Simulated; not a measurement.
Geometry optimisation: input, command and trajectory.

```yaml
crystal:
  lattice:
    - [5.6097032489, 0.0, 0.0]
    - [-2.8048516245, 4.8581455213, 0.0]
    - [0.0, 0.0, 9.8002900914]
  atoms:
    - { symbol: Ca, position: [0.0, 0.0, 0.25] }
    - { symbol: Ca, position: [0.0, 0.0, 0.75] }
    - { symbol: Ca, position: [0.3333333333, 0.6666666667, 0.5833] }
    - { symbol: Ca, position: [0.6666666667, 0.3333333333, 0.0833] }
    - { symbol: Ca, position: [0.3333333333, 0.6666666667, 0.9167] }
    - { symbol: Ca, position: [0.6666666667, 0.3333333333, 0.4167] }
    - { symbol: Bi, position: [0.3333333333, 0.6666666667, 0.25] }
    - { symbol: Bi, position: [0.6666666667, 0.3333333333, 0.75] }
basis:
  ecutwfc: 420
kpoints:
  mp_grid: { grid: [6, 6, 2] }
hamiltonian:
  xc: pbe
scf:
  occupations: { method: gaussian, width: 0.1 }
  lower_state_search: "off"
output:
  forces: true
  stress: true
  eigenvalues: true
relax:
  adjacent_minimum: "off"
  f_tol: 0.04
  max_steps: 70
  cell: { stress_tol: 0.4 }
```

```bash
dft run input.yaml --threads 1 --pin off --max-ram 2560MiB --backend cpu --events-out ev --progress --plain --runs-dir out
```

These are results of DFT PBE, scalar-relativistic, plane waves, PAW, not measurements.

Of 4 frames 4 are shown, positions in Å and forces in eV/Å; the SCF threshold varies from step to step. Steps run on the plane waves of an earlier cell, with a Pulay correction in the pressure. The basis is chosen afresh for the last frame, the zero of the energies, and at times for earlier ones too; energy and pressure step there, also at an unchanged geometry.

```xyz
8
Lattice="5.6097 0.0000 0.0000 -2.8049 4.8581 0.0000 0.0000 0.0000 9.8003" Properties=species:S:1:pos:R:3:forces:R:3 pbc="T T T" step=1 free_energy_over_end_meV_per_atom=43.34 pressure_GPa=2.09
Ca    0.0000    0.0000    2.4501    0.0000    0.0000    0.0000
Ca    0.0000    0.0000    7.3502    0.0000    0.0000    0.0000
Ca    0.0000    3.2388    5.7165    0.0000    0.0000   -0.7129
Ca    2.8049    1.6194    0.8164    0.0000    0.0000   -0.7129
Ca    0.0000    3.2388    8.9839    0.0000    0.0000    0.7129
Ca    2.8049    1.6194    4.0838    0.0000    0.0000    0.7129
Bi    0.0000    3.2388    2.4501    0.0000    0.0000    0.0000
Bi    2.8049    1.6194    7.3502    0.0000    0.0000    0.0000
8
Lattice="5.6321 0.0000 0.0000 -2.8160 4.8775 0.0000 0.0000 0.0000 10.2662" Properties=species:S:1:pos:R:3:forces:R:3 pbc="T T T" step=2 free_energy_over_end_meV_per_atom=0.95 pressure_GPa=0.42
Ca    0.0000    0.0000    2.5666    0.0000    0.0000    0.0000
Ca    0.0000    0.0000    7.6997    0.0000    0.0000    0.0000
Ca    0.0000    3.2517    5.8549    0.0000    0.0000   -0.0195
Ca    2.8160    1.6258    0.7218    0.0000    0.0000   -0.0195
Ca    0.0000    3.2517    9.5444    0.0000    0.0000    0.0195
Ca    2.8160    1.6258    4.4113    0.0000    0.0000    0.0195
Bi    0.0000    3.2517    2.5666    0.0000    0.0000    0.0000
Bi    2.8160    1.6258    7.6997    0.0000    0.0000    0.0000
8
Lattice="5.6587 0.0000 0.0000 -2.8293 4.9006 0.0000 0.0000 0.0000 10.3138" Properties=species:S:1:pos:R:3:forces:R:3 pbc="T T T" step=3 free_energy_over_end_meV_per_atom=0.16 pressure_GPa=0.10
Ca    0.0000    0.0000    2.5785    0.0000    0.0000    0.0000
Ca    0.0000    0.0000    7.7354    0.0000    0.0000    0.0000
Ca    0.0000    3.2670    5.8791    0.0000    0.0000   -0.0110
Ca    2.8293    1.6335    0.7222    0.0000    0.0000   -0.0110
Ca    0.0000    3.2670    9.5916    0.0000    0.0000    0.0110
Ca    2.8293    1.6335    4.4347    0.0000    0.0000    0.0110
Bi    0.0000    3.2670    2.5785    0.0000    0.0000    0.0000
Bi    2.8293    1.6335    7.7354    0.0000    0.0000    0.0000
8
Lattice="5.6587 0.0000 0.0000 -2.8293 4.9006 0.0000 0.0000 0.0000 10.3138" Properties=species:S:1:pos:R:3:forces:R:3 pbc="T T T" step=4 free_energy_over_end_meV_per_atom=0.00 pressure_GPa=0.10
Ca    0.0000    0.0000    2.5785    0.0000    0.0000    0.0000
Ca    0.0000    0.0000    7.7354    0.0000    0.0000    0.0000
Ca    0.0000    3.2670    5.8791    0.0000    0.0000   -0.0109
Ca    2.8293    1.6335    0.7222    0.0000    0.0000   -0.0109
Ca    0.0000    3.2670    9.5916    0.0000    0.0000    0.0109
Ca    2.8293    1.6335    4.4347    0.0000    0.0000    0.0109
Bi    0.0000    3.2670    2.5785    0.0000    0.0000    0.0000
Bi    2.8293    1.6335    7.7354    0.0000    0.0000    0.0000
```

The start puts this composition into another compound's structure type, which needn't suit it. At the end the space group is P6_3/mmc (tolerance 0.05 Å).

Time: 63 s on 1 thread of AMD EPYC 7R43 64-Core Processor (Zen 3) (shared host), peak memory 0.6 GiB.

The k mesh is coarse. Spin–orbit coupling is left out, which can shift energies with elements as heavy as these.